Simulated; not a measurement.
Method: DFT PBE, scalar-relativistic, plane waves, PAW. Settings: cutoff 420 eV, Γ-centred meshes spaced at most about 0.3 Å⁻¹, and about 0.25 Å⁻¹ or finer for metals (2π included), Gaussian smearing. No spin polarisation.

Formation energies are uncorrected and refer to the elements' standard structures at the same level (O₂ as a molecule). The references include grey tin.

These are static total energies at zero pressure. Larger cells and other orderings weren't all tried, so the list isn't exhaustive. These runs have no spin–orbit coupling, which can matter for Bi.

A search for SnBi3O gave 5 distinct relaxed structures. Coordination counts Bi or Sn atoms around O (for each partner element, those within 1.25 times its shortest distance or 1.15 times the sum of covalent radii, where it is the nearest in units of that sum or under 1.3; the shortest distance is added where it is long for a bond). Cells relaxed within their symmetry can be saddle points.

**Question.** Which structure of SnBi3O came out lowest?

**Answer.** The one with the antiperovskite type, space group Pm-3m (No. 221), reached from: Sr3BiN type (Pm-3m). It has a = 5.055 Å, 25.8 Å³/atom, no gap on the mesh. Sn is surrounded by 12 Bi at 3.57 Å; Bi has 2 O at 2.53 Å, 4 Sn at 3.57 Å and 8 Bi at 3.57 Å; around O lie 6 Bi at 2.53 Å. Its energy over the elements is −0.10 eV/atom. It lies below the elements, which doesn't yet make it stable against other compounds or structures. An observed structure of this formula, if there is one, may be missing.

Space group Pm-3m (No. 221). a = 5.055 Å, b = 5.055 Å, c = 5.055 Å, α = 90.00°, β = 90.00°, γ = 90.00°
| atom | site | symmetry | x | y | z |
| --- | --- | --- | --- | --- | --- |
| Sn | 1a | m-3m | 0.0000 | 0.0000 | 0.0000 |
| Bi | 3c | 4/mm.m | 0.5000 | 0.5000 | 0.0000 |
| O | 1b | m-3m | 0.5000 | 0.5000 | 0.5000 |

**Question.** How much higher is the Pm-3m structure with 38.7 Å³/atom and coordination O 12 from 4.1 Å (reached from: KRhO3 type (Pm-3m))?

**Answer.** 1.30 eV/atom. It has the antiperovskite type. It has no gap on its mesh.

**Question.** How much higher is the P4/mmm structure with 31.7 Å³/atom and coordination O 2 (reached from: random cell)?

**Answer.** 0.30 eV/atom. It has no gap on its mesh.

Some structure types and database cells were kept out of the candidates from the start, so a known form may be missing.
